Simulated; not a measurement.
**Mg (bcc type): a single-point run**

The task is a single-point run on Mg (bcc type).

Computed with an electronic-structure code (DFT, LDA, all-electron LAPW, scalar-relativistic, unless a step's input says otherwise).

1 further run of the same task is left out (it didn't finish). Runs told in other sessions of the task aren't counted.

**1. The starting structure**

It takes space group Im-3m (No. 229, cubic). Conventional cell: a = 3.412 Å, b = 3.412 Å, c = 3.412 Å, α = 90.00°, β = 90.00°, γ = 90.00°. Mg (site symmetry m-3m) has 8 Mg at 2.95 Å in its first shell of neighbours.

Structure file:

```
CELL_PARAMETERS angstrom
-1.70581 1.70581 1.70581
1.70581 -1.70581 1.70581
1.70581 1.70581 -1.70581
ATOMIC_POSITIONS crystal
Mg 0.00000 0.00000 0.00000
```

**2. The calculation**

File input.yaml:

```yaml
crystal:
  lattice:
    - [-1.7058065904, 1.7058065904, 1.7058065904]
    - [1.7058065904, -1.7058065904, 1.7058065904]
    - [1.7058065904, 1.7058065904, -1.7058065904]
  atoms:
    - { symbol: Mg, position: [0.0, 0.0, 0.0] }
kpoints:
  mp_grid: { grid: [15, 14, 16] }
scf:
  occupations: { method: fermi_dirac, width: 0.08 }
  max_iter: 100
hamiltonian:
  xc: lda
  pseudopotentials: { kind: all_electron, lapw: { basis_error: 0.001 } }
output:
  forces: true
  stress: true
  eigenvalues: true
  populations: true
```

On the command line:

```bash
dft run input.yaml --threads 1 --pin off --max-ram 2048MiB --backend cpu --events-out ev --progress --plain --runs-dir out
```

What happens when this is run?

The program finished normally, with warnings (symmetry narrowed by mesh). Its log warns: «crystal.symmetry: narrowed to the stabiliser of the k-point mesh — unitary ops 48 → 2; excluded 46 operations that carry a point of the 15×14×16 mesh (shift [0, 0 ...»

Look at the input: kpoints.mp_grid.grid is [15, 14, 16]. Unequal divisions along equivalent axes break the crystal's symmetry in the sampling.

The test: set kpoints.mp_grid.grid to [15, 15, 15].

Run times: of two timed runs behind this, the shorter needed 3.4 s of wall time and the longer 44 s, on one thread of Arm Neoverse V1. The hosts were shared with other jobs. The program was a development build.
